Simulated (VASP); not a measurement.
# Bi: nudged elastic band

Bi, defect, 15 atoms in the cell. PBE, nudged elastic band; PAW potentials Bi_d (PBE set).

Path: a Bi atom hops into a neighbouring Bi vacancy; Moving images: 1.

## Input

INCAR.step1:
```
PREC = Normal
ENCUT = 250
EDIFF = 1E-6
ISMEAR = 1
SIGMA = 0.1
LREAL = F
LASPH = T
NELM = 100
ALGO = Normal
LWAVE = F
LCHARG = F
IBRION = 2
NSW = 100
ISIF = 2
EDIFFG = -0.02
POTIM = 0.5
KPAR = 8
```

INCAR.step3:
```
PREC = Normal
ENCUT = 250
EDIFF = 1E-6
ISMEAR = 1
SIGMA = 0.1
LREAL = F
LASPH = T
NELM = 100
ALGO = Normal
LWAVE = F
LCHARG = F
IBRION = 1
POTIM = 0.3
NSW = 100
EDIFFG = -0.05
SPRING = -5
IMAGES = 1
KPAR = 8
```

KPOINTS:
```
k-points
0
Gamma
  4 4 4
```

00/POSCAR:
```
Bi
1.0
    5.5400620000      3.4040555000      6.9039310000
    5.5400620000     -3.4040555000      6.9039310000
   11.0801240000      0.0000000000      0.0000000000
Bi
15
Direct
    0.1647692638      0.5079491275      0.6636408043
    0.8094231217      0.5324755628      0.3290506578
    0.3791071785      0.9969463003      0.8119732606
    0.2812401241      0.9228683609      0.3979457575
    0.7570852157      0.3737565443      0.9345791200
    0.2514532549      0.5679878251      0.0902794600
    0.7595723587      0.1172728986      0.5615773714
    0.9877906254      0.9981199543      0.8034029191
    0.4773997972      0.4982747881      0.3008874956
    0.2561414822      0.2256933367      0.0479183030
    0.7440445864      0.7680983612      0.5163353052
    0.9877906254      0.9981199543      0.2106865011
    0.4773997972      0.4982747881      0.7234379191
    0.2561414822      0.2256933367      0.4702468781
    0.7440445864      0.7680983612      0.9715217472
```

01/POSCAR:
```
Bi
1.0
    5.5400620000      3.4040555000      6.9039310000
    5.5400620000     -3.4040555000      6.9039310000
   11.0801240000      0.0000000000      0.0000000000
Bi
15
Direct
    0.1483913773      0.4888099104      0.6813993561
    0.7555602784      0.7333086642      0.2555655287
    0.3627290925      0.9778071994      0.8297318540
    0.2704536323      0.9107490376      0.4093986650
    0.7543166723      0.3615505414      0.9420663931
    0.2406668987      0.5558682541      0.1017324236
    0.7568038248      0.1050667594      0.5690647079
    1.0107555122      0.9832312591      0.7955481698
    0.5003647676      0.4833861123      0.3006660933
    0.2555603020      0.2333085694      0.0444013051
    0.7555602801      0.7333086259      0.5279723414
    1.0107555122      0.9832312591      0.2104650589
    0.5003647676      0.4833861123      0.7155830269
    0.2555603020      0.2333085694      0.4667298235
    0.7555602801      0.7333086259      0.9831587526
```

02/POSCAR:
```
Bi
1.0
    5.5400620000      3.4040555000      6.9039310000
    5.5400620000     -3.4040555000      6.9039310000
   11.0801240000      0.0000000000      0.0000000000
Bi
15
Direct
    0.1320134908      0.4696706933      0.6991579079
    0.7016974352      0.9341417655      0.1820803996
    0.3463510065      0.9586680985      0.8474904475
    0.2596671404      0.8986297144      0.4208515726
    0.7515481289      0.3493445385      0.9495536663
    0.2298805424      0.5437486830      0.1131853873
    0.7540352910      0.0928606201      0.5765520444
    1.0337203990      0.9683425640      0.7876934204
    0.5233297379      0.4684974365      0.3004446910
    0.2549791218      0.2409238022      0.0408843072
    0.7670759738      0.6985188906      0.5396093775
    1.0337203990      0.9683425640      0.2102436166
    0.5233297379      0.4684974365      0.7077281347
    0.2549791218      0.2409238022      0.4632127688
    0.7670759738      0.6985188906      0.9947957581
```

POSCAR.step1:
```
Bi
1.0
    5.5400620000      3.4040555000      6.9039310000
    5.5400620000     -3.4040555000      6.9039310000
   11.0801240000      0.0000000000      0.0000000000
Bi
15
Direct
    0.1665965000      0.5003705000      0.6665165000
    0.8334035000      0.4996295000      0.3334835000
    0.3334035000      0.9996295000      0.8334835000
    0.2503705000      0.9165965000      0.4165165000
    0.7503705000      0.4165965000      0.9165165000
    0.2496295000      0.5834035000      0.0834835000
    0.7496295000      0.0834035000      0.5834835000
    0.0000000000      0.0000000000      0.7960040000
    0.5000000000      0.5000000000      0.2960040000
    0.2500000000      0.2500000000      0.0460040000
    0.7500000000      0.7500000000      0.5460040000
    0.0000000000      0.0000000000      0.2039960000
    0.5000000000      0.5000000000      0.7039960000
    0.2500000000      0.2500000000      0.4539960000
    0.7500000000      0.7500000000      0.9539960000
```

POSCAR.step2:
```
Bi
1.0
    5.5400620000      3.4040555000      6.9039310000
    5.5400620000     -3.4040555000      6.9039310000
   11.0801240000      0.0000000000      0.0000000000
Bi
15
Direct
    0.1665965000      0.5003705000      0.6665165000
    0.6665965000      1.0003705000      0.1665165000
    0.3334035000      0.9996295000      0.8334835000
    0.2503705000      0.9165965000      0.4165165000
    0.7503705000      0.4165965000      0.9165165000
    0.2496295000      0.5834035000      0.0834835000
    0.7496295000      0.0834035000      0.5834835000
    0.0000000000      0.0000000000      0.7960040000
    0.5000000000      0.5000000000      0.2960040000
    0.2500000000      0.2500000000      0.0460040000
    0.7500000000      0.7500000000      0.5460040000
    0.0000000000      0.0000000000      0.2039960000
    0.5000000000      0.5000000000      0.7039960000
    0.2500000000      0.2500000000      0.4539960000
    0.7500000000      0.7500000000      0.9539960000
```

Commands (each step's output is kept before the next begins):
```
cat potpaw_PBE.64/Bi_d/POTCAR > POTCAR
cp INCAR.step1 INCAR
cp POSCAR.step1 POSCAR
mpirun -np 8 vasp_std > vasp.out
cp POSCAR.step2 POSCAR
mpirun -np 8 vasp_std > vasp.out
# 00 and 02 hold the relaxed ends, the second shifted as a whole so that the mean position stays; the images between are interpolated (pair-distance (IDPP))
cp INCAR.step3 INCAR
mpirun -np 8 vasp_std > vasp.out
```

## Result

- Barrier (eV): 0.643
- Barrier of the reverse step (eV): 0.643
- Energy of the second end over the first (eV): 0.000
- Top of the path (share of its length): 0.50
- Length of the path (Å): 3.13
- Steps of the band: 14
- Ionic steps, all stages: 58
- Electronic steps, all stages: 479

Energy along the relaxed band:

| Image | Distance along the path (Å) | Energy above the first end (eV) | Slope along the path (eV/Å) | Largest force across the path (eV/Å) |
|---|---|---|---|---|
| 0 | 0.000 | 0.000 | relaxed end |  |
| 1 | 1.564 | 0.643 | 0.000 | 0.050 |
| 2 | 3.128 | 0.000 | relaxed end |  |

The cell is Bi (16 atoms) with one Bi atom missing.

The two ends have the same energy within 0.01 eV.

Limits: the cell holds 15 atoms, so the vacancy or interstitial meets its own images and the barrier isn't that of a lone defect; the middle image stays on the straight, symmetric line between the sites; a way around it wasn't tried; a single image in the middle can't show two humps with a dip between them, and says nothing of the springs.

VASP 6.6.1 took 1658 s on 8 cores (Intel Xeon 6975P-C (Granite Rapids)), a shared host.
